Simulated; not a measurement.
A 12-atom cell of SnGeO4 built on tetragonal HfO2 (relaxed group P2_1/m) (it has left that coordination) at its r2SCAN geometry, run in a PAW code at 4 levels of theory. (Calculated; non-magnetic; the phase may be known or hypothetical.)

The PBE+SOC input:
```yaml
crystal:
  lattice:
    - [5.6453490621, 0.0, 0.4444478341]
    - [0.0, 3.6692210667, 0.0]
    - [0.5841683309, 0.0, 6.5333030585]
  atoms:
    - { symbol: Ge, position: [0.2186406039, 0.25, 0.1755852936] }
    - { symbol: Ge, position: [0.7813593961, 0.75, 0.8244147064] }
    - { symbol: O, position: [0.3693202368, 0.25, 0.919519325] }
    - { symbol: O, position: [0.6306797632, 0.75, 0.080480675] }
    - { symbol: O, position: [0.1225165128, 0.75, 0.1688547426] }
    - { symbol: O, position: [0.8774834872, 0.25, 0.8311452574] }
    - { symbol: Sn, position: [0.2358904115, 0.25, 0.6668562953] }
    - { symbol: Sn, position: [0.7641095885, 0.75, 0.3331437047] }
    - { symbol: O, position: [0.4076562181, 0.25, 0.3709289357] }
    - { symbol: O, position: [0.5923437819, 0.75, 0.6290710643] }
    - { symbol: O, position: [0.0876105295, 0.75, 0.6437852592] }
    - { symbol: O, position: [0.9123894705, 0.25, 0.3562147408] }
kpoints:
  mp_grid: { grid: [6, 8, 4] }
  band_path:
    path:
      - [0.0, 0.0, 0.0]
      - [0.0, -0.5, 0.0]
      - [0.0, -0.5, -0.5]
      - [0.0, 0.0, -0.5]
      - [-0.5, 0.0, -0.5]
      - [-0.5, -0.5, -0.5]
      - [-0.5, -0.5, 0.0]
      - [-0.5, 0.0, 0.0]
      - [-0.5, 0.411458, -0.5]
    npoints: 1
hamiltonian:
  xc: pbe
scf:
  occupations: { method: fermi_dirac, width: 0.02 }
  n_extra_bands: 14
magnetization:
  noncollinear: true
  spin_orbit: true
output:
  forces: true
  stress: true
  eigenvalues: true
```

Main results, then, where recorded, the levels near the gap in eV from the Fermi energy (columns number the bands from 0), one row a point of the path (Γ, Z, D, B, A, E, C₂, Y₂, A–E (0.82)):
```
Crystal: 12 atoms, lattice volume = 134.378 Å³
Symmetry: 4 space group operations + 4 with time reversal
Magnetic group: BNS 11.51 (UNI 58)
```
```
Basis set: ecut = 420 eV, 2639 PW (Γ)
Bands: 118, of which v1, the nominal top of the filled ones, is band 104 counted from 1 (103 counted from 0)
k-points: 70 of 192
Free energy (F): -25179.537985 eV
Fermi energy:    9.682045 eV
--- Forces (eV/Å), atoms counted from 1 ---
  atom   1  Ge    -0.11655      0.00000      0.00351
  atom   2  Ge      0.11655      0.00000    -0.00351
  atom   3  O       0.43600      0.00000    -0.13462
  atom   4  O     -0.43600      0.00000      0.13462
  atom   5  O       0.00128      0.00000    -0.13004
  atom   6  O     -0.00128      0.00000      0.13004
  atom   7  Sn      0.07713      0.00000    -0.05156
  atom   8  Sn    -0.07713      0.00000      0.05156
  atom   9  O       0.40881      0.00000      0.05246
  atom  10  O     -0.40881      0.00000    -0.05246
  atom  11  O       0.00491      0.00000    -0.21121
  atom  12  O     -0.00491      0.00000      0.21121
--- Stress (GPa, compression-positive) ---
        8.012693       0.000000      -0.417438
        0.000000       8.296510       0.000000
       -0.417438       0.000000       8.954683
  P = ⅓ Tr σ = 8.4213 GPa (84.213 kbar)
```

With PBE+SOC the valence top lies at A–E (0.82 of the way from A) and the conduction bottom at Γ, 1.28 eV higher; the smallest vertical gap, at Γ, is 1.41 eV.

r2SCAN. Against the first input these blocks differ (the band path and keys that only write files left aside):
```yaml
hamiltonian:
  xc: r2scan
scf:
  occupations: { method: fixed }
  n_extra_bands: 7
```
(magnetization left out)

```
Basis set: ecut = 500 eV, 3423 PW (Γ)
Bands: 59, of which v1, the nominal top of the filled ones, is band 52 counted from 1 (51 counted from 0)
k-points: 70 of 192
Free energy (F): -25230.573489 eV
Fermi energy:    8.614046 eV
--- Forces (eV/Å), atoms counted from 1 ---
  atom   1  Ge    -0.00139      0.00000      0.00026
  atom   2  Ge      0.00139      0.00000    -0.00026
  atom   3  O       0.00006      0.00000      0.00137
  atom   4  O     -0.00006      0.00000    -0.00137
  atom   5  O       0.00008      0.00000    -0.00154
  atom   6  O     -0.00008      0.00000      0.00154
  atom   7  Sn      0.00103      0.00000      0.00001
  atom   8  Sn    -0.00103      0.00000    -0.00001
  atom   9  O       0.00085      0.00000      0.00039
  atom  10  O     -0.00085      0.00000    -0.00039
  atom  11  O       0.00068      0.00000    -0.00145
  atom  12  O     -0.00068      0.00000      0.00145
--- Stress (GPa, compression-positive) ---
        0.038571       0.000000      -0.010863
        0.000000       0.042608       0.000000
       -0.010886       0.000000       0.026992
  P = ⅓ Tr σ = 0.0361 GPa (0.361 kbar)
```
```tsv
band_47	band_48	band_49	band_50	band_51	band_52	band_53	band_54
-1.079	-1.026	-0.975	-0.358	-0.140	1.851	4.816	4.996
-0.987	-0.654	-0.654	0.000	0.000	4.622	4.622	7.559
-1.367	-0.733	-0.733	-0.227	-0.227	5.578	5.578	6.916
-1.079	-1.011	-1.000	-0.466	-0.232	3.796	4.209	5.419
-1.330	-0.871	-0.784	-0.765	-0.248	4.343	4.711	5.433
-1.248	-0.721	-0.721	-0.047	-0.047	5.746	5.746	7.417
-1.422	-0.731	-0.731	-0.262	-0.262	4.790	4.790	7.872
-1.356	-1.020	-0.959	-0.948	-0.253	3.986	4.150	5.251
-1.254	-0.961	-0.611	-0.214	0.004	5.628	5.748	7.112
```

With r2SCAN the valence top lies at A–E (0.82 of the way from A) and the conduction bottom at Γ, 1.85 eV higher; the smallest vertical gap, at Γ, is 1.99 eV. The mean stress is close to zero (0.04 GPa).

HSE06. Against the first input these blocks differ (the band path and keys that only write files left aside):
```yaml
kpoints:
  mp_grid: { grid: [4, 4, 2] }
hamiltonian:
  xc: hse06
scf:
  occupations: { method: fixed }
  n_extra_bands: 7
```
(magnetization left out)

```
Basis set: ecut = 420 eV, 2639 PW (Γ)
Bands: 59, of which v1, the nominal top of the filled ones, is band 52 counted from 1 (51 counted from 0)
k-points: 18 of 32
Exchange kernel: α = 0.2500, screened, ω = 0.2079 Å⁻¹, Wigner–Seitz truncation, v(0) = 1024.6582 eV·Å³, q-mesh 4×4×2
hybrid outer 1: dexx = +5.898e-2 eV, tail = 2.90e-4 eV
hybrid outer 2: dexx = +4.508e-6 eV, tail = 1.31e-7 eV, Δε = 3.65e-3 eV, ΔF = 1.71e-2 eV/Å
hybrid outer 3: dexx = +6.903e-9 eV, tail = 2.88e-9 eV, Δε = 6.27e-5 eV, ΔF = 3.16e-4 eV/Å
Free energy (F): -25183.645915 eV
Fermi energy:    7.782682 eV
--- Forces (eV/Å), atoms counted from 1 ---
  atom   1  Ge      0.02219      0.00000      0.05527
  atom   2  Ge    -0.02219      0.00000    -0.05527
  atom   3  O     -0.20731      0.00000    -0.10238
  atom   4  O       0.20731      0.00000      0.10238
  atom   5  O     -0.07962      0.00000      0.06639
  atom   6  O       0.07962      0.00000    -0.06639
  atom   7  Sn    -0.07737      0.00000      0.04642
  atom   8  Sn      0.07737      0.00000    -0.04642
  atom   9  O     -0.19251      0.00000      0.10886
  atom  10  O       0.19251      0.00000    -0.10886
  atom  11  O       0.02174      0.00000      0.13349
  atom  12  O     -0.02174      0.00000    -0.13349
--- Stress (GPa, compression-positive) ---
       -0.885745       0.000000       0.361343
        0.000000      -1.322397       0.000000
        0.361344       0.000000      -1.900601
  P = ⅓ Tr σ = -1.3696 GPa (-13.696 kbar)
```
```tsv
band_47	band_48	band_49	band_50	band_51	band_52	band_53	band_54
-1.183	-1.047	-0.987	-0.297	-0.167	2.921	6.033	6.212
-0.932	-0.580	-0.580	0.000	0.000	5.796	5.796	8.750
-1.297	-0.677	-0.677	-0.259	-0.259	6.840	6.840	8.195
-1.122	-1.095	-1.005	-0.422	-0.293	4.936	5.386	6.684
-1.287	-0.939	-0.815	-0.767	-0.316	5.525	5.910	6.698
-1.232	-0.668	-0.668	-0.043	-0.043	7.031	7.031	8.790
-1.378	-0.709	-0.709	-0.293	-0.293	5.983	5.983	9.218
-1.362	-1.088	-0.982	-0.975	-0.315	5.139	5.309	6.495
-1.218	-0.924	-0.575	-0.216	0.000	6.904	7.034	8.465
```

With HSE06 the valence top lies at A–E (0.82 of the way from A) and the conduction bottom at Γ, 2.92 eV higher; the smallest vertical gap, at Γ, is 3.09 eV. With the atoms held, the mean pressure is -1.4 GPa (compression positive). The stress of a hybrid is loosely converged here.

Task: Another run on the same cell gave
```
Basis set: ecut = 420 eV, 2639 PW (Γ)
Bands: 59, of which v1, the nominal top of the filled ones, is band 52 counted from 1 (51 counted from 0)
k-points: 18 of 32
hybrid outer 1: dexx = +7.698e-2 eV, tail = 3.28e-4 eV
hybrid outer 2: dexx = +5.896e-6 eV, tail = 1.42e-7 eV, Δε = 3.50e-3 eV, ΔF = 1.61e-2 eV/Å
hybrid outer 3: dexx = +7.931e-9 eV, tail = 3.78e-9 eV, Δε = 6.63e-5 eV, ΔF = 3.03e-4 eV/Å
Free energy (F): -25182.883248 eV
Fermi energy:    7.379922 eV
--- Forces (eV/Å), atoms counted from 1 ---
  atom   1  Ge      0.03633      0.00000      0.05053
  atom   2  Ge    -0.03633      0.00000    -0.05053
  atom   3  O     -0.20546      0.00000    -0.10246
  atom   4  O       0.20546      0.00000      0.10246
  atom   5  O     -0.08057      0.00000      0.06516
  atom   6  O       0.08057      0.00000    -0.06516
  atom   7  Sn    -0.06900      0.00000      0.04502
  atom   8  Sn      0.06900      0.00000    -0.04502
  atom   9  O     -0.19090      0.00000      0.10940
  atom  10  O       0.19090      0.00000    -0.10940
  atom  11  O       0.02414      0.00000      0.13015
  atom  12  O     -0.02414      0.00000    -0.13015
--- Stress (GPa, compression-positive) ---
       -1.022332       0.000000       0.343533
        0.000000      -1.464878       0.000000
        0.343533       0.000000      -2.047620
  P = ⅓ Tr σ = -1.5116 GPa (-15.116 kbar)
```
```tsv
band_47	band_48	band_49	band_50	band_51	band_52	band_53	band_54
-1.189	-1.051	-0.985	-0.282	-0.161	3.639	6.804	6.976
-0.930	-0.578	-0.578	0.000	0.000	6.564	6.564	9.518
-1.297	-0.676	-0.676	-0.262	-0.262	7.620	7.620	8.969
-1.126	-1.100	-1.007	-0.416	-0.294	5.692	6.146	7.458
-1.285	-0.942	-0.816	-0.765	-0.318	6.289	6.674	7.477
-1.233	-0.667	-0.667	-0.044	-0.044	7.814	7.814	9.573
-1.380	-0.710	-0.710	-0.297	-0.297	6.753	6.753	9.995
-1.365	-1.091	-0.983	-0.979	-0.316	5.903	6.075	7.265
-1.219	-0.923	-0.575	-0.217	-0.001	7.686	7.817	9.245
```
Which level of theory gave it?

Result: It is PBE0, judged by the exchange loop and the size of the gap (a near hybrid could fit too), on 4×4×2; the blocks that differ from the first input, but for the band path:
```yaml
kpoints:
  mp_grid: { grid: [4, 4, 2] }
hamiltonian:
  xc: pbe0
scf:
  occupations: { method: fixed }
  n_extra_bands: 7
```
(magnetization left out)
With PBE0 the valence top lies at Z and the conduction bottom at Γ, 3.64 eV higher; the smallest vertical gap, at Γ, is 3.80 eV. The mean pressure at these positions is -1.5 GPa, compression counted positive. The stress of a hybrid is loosely converged here.

The hybrids run on coarser meshes, which limits their stresses and small splittings of levels.

Totals of different functionals, or with and without spin-orbit coupling, can't be compared.

Only the levels marked +SOC include spin-orbit coupling.

Timing: 7 timed runs behind this (inputs of 12 atoms) took 10 s to 2.5 min of wall time each (median 40 s), on one NVIDIA H100 GPU, with 2 threads of AMD EPYC 7R13 (Zen 3). For example: r2SCAN single point, 10 s; PBE band structure, 21 s; r2SCAN relaxation, 40 s; PBE0 single point, 58 s; HSE06 single point, 64 s; PBE relaxation, 2.5 min. This isn't a like-for-like benchmark. The hosts were shared, and the program was a development build.
